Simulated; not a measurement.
All numbers below come from an electronic-structure code, DFT PBE, scalar-relativistic, plane waves, PAW. Settings: cutoff 420 eV, Γ-centred meshes spaced at most about 0.3 Å⁻¹, and about 0.25 Å⁻¹ or finer for metals (2π included), Gaussian smearing. No spin polarisation.

Temperature and zero-point effects are left out.

Compare these two cells of Te2As3, each relaxed at this level.

A.

Space group P-3m1 (No. 164). a = 3.759 Å, b = 3.759 Å, c = 11.594 Å, α = 90.00°, β = 90.00°, γ = 120.00°
| atom | site | symmetry | x | y | z |
| --- | --- | --- | --- | --- | --- |
| Te | 2d | 3m. | 0.3333 | 0.6667 | 0.1591 |
| As | 1a | -3m. | 0.0000 | 0.0000 | 0.0000 |
| As | 2d | 3m. | 0.3333 | 0.6667 | 0.5582 |

B.

Space group R-3c:H (No. 167). a = 6.995 Å, b = 6.995 Å, c = 24.129 Å, α = 90.00°, β = 90.00°, γ = 120.00°
```
atom  site  symmetry       x       y       z
  Te   12c        3.  0.6667  0.3333  0.1892
  As   18e        .2  0.5424  0.6667  0.4167
```

Question: Which is lower in energy, and by how much?

Answer: A is lower, by 280 meV/atom. A has space group P-3m1 (No. 164), 28.4 Å³/atom and no gap on its mesh; B has the corundum type, space group R-3c (No. 167), 34.1 Å³/atom and no gap. Counting all near atoms (for each partner element, those within 1.25 times its shortest distance or 1.15 times the sum of covalent radii, where it is the nearest in units of that sum or under 1.3; a slash parts the counts of unlike sites), A has Te 3, As 3/6 and B has Te 6, As 6. A holds As–As nets (shortest 2.56 Å); B holds As–As units of three or more atoms (shortest 2.53 Å). Even the lower one lies +0.06 eV/atom against the reference forms of the elements (uncorrected), so neither is stable at this level. Both come from invented guesses.

No dispersion correction is applied, so the spacing and binding between layers, chains or molecules are poorly described (P-3m1), and this can change margins and order among such cells. Spin–orbit coupling, which can matter for Te, is left out. In P-3m1 an odd number of electrons in the primitive cell allows no gap without spin; a larger cell or a magnetic state could open one. Cells relaxed within their symmetry can be saddle points.
